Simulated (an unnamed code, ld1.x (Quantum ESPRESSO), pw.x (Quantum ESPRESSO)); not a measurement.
## From atom to crystal: ultrasoft potential for vanadium

* Element: V (Z = 23)
* Generator: ld1.x (Quantum ESPRESSO) 7.5
* Type: ultrasoft
* Functional: PBE
* Relativity: scalar-relativistic
* Frozen core: [Ar]
* Valence charge: 5
* Reference configuration: 3d3 4s2 4p0
* Partial waves: 4s (bound): rcut 2.90, rcutus 3.10 bohr; 4s channel at 0.9 Ry: rcut 2.90, rcutus 3.10 bohr; 4p (bound, empty): rcut 2.55, rcutus 2.90 bohr; 4p channel at 3.65 Ry: rcut 2.55, rcutus 2.90 bohr; 3d (bound): rcut 1.55, rcutus 1.65 bohr; 3d channel at 2.95 Ry: rcut 1.55, rcutus 1.65 bohr
* Local potential: all-electron potential smoothed inside 1.60 bohr (lloc = -2)
* Core correction: none
* Augmentation charge: PSQ, inside the norm-conserving radii

Crystal test: sc V in pw.x 7.5, no spin, 13³ k-points, Fermi–Dirac smearing 0.01 Ry, cutoffs 70/560 Ry. The reference is all-electron LAPW (unnamed code) with the same functional, mesh and smearing; V0 and B0 come from Birch–Murnaghan fits to the pressures at five volumes. Errors are pseudo minus all-electron; Δ is the rms difference of the E(V) curves that follow from these fits, minima aligned, over ±6 % about the mean V0. Mesh and smearing are coarse, so the numbers serve the comparison and aren't converged zero-temperature values; the lattice is a test structure that the element need not adopt.

All-electron: a0 = 2.449 Å (V0 = 14.69 Å³/atom), B0 = 134.7 GPa.

Q: How far does the potential miss the all-electron equation of state?

A: mean pressure error (GPa): +11.62. The pressure does not cross zero within the volumes sampled, so no fit is given. The largest radius (3.10 bohr) exceeds half the bond length (2.31 bohr), so the spheres overlap, which is one possible source of error among others. This is a poor potential for the solid.

| V (Å³/atom) | P all-electron (GPa) | P pseudo (GPa) |
| --- | --- | --- |
| 13.854 | 8.87 | 21.49 |
| 14.218 | 4.70 | 16.82 |
| 14.583 | 1.01 | 12.62 |
| 14.948 | -2.25 | 8.86 |
| 15.312 | -5.14 | 5.48 |

Q: At the middle volume, how do free energy and pressure move when the wave cutoff is lowered (ecutrho held at 560 Ry)?

A:

| cutoff (Ry) | shift of F (meV/atom) | shift of P (GPa) |
| --- | --- | --- |
| 32 | +180.1 | -4.97 |
| 42 | +112.6 | +2.05 |
| 56 | +27.7 | -1.70 |

The run at the middle volume (84 k-points, 11 iterations) took about 13 s on one core of a shared host (Neoverse-V1, 32 threads, 247 GiB, load 14).
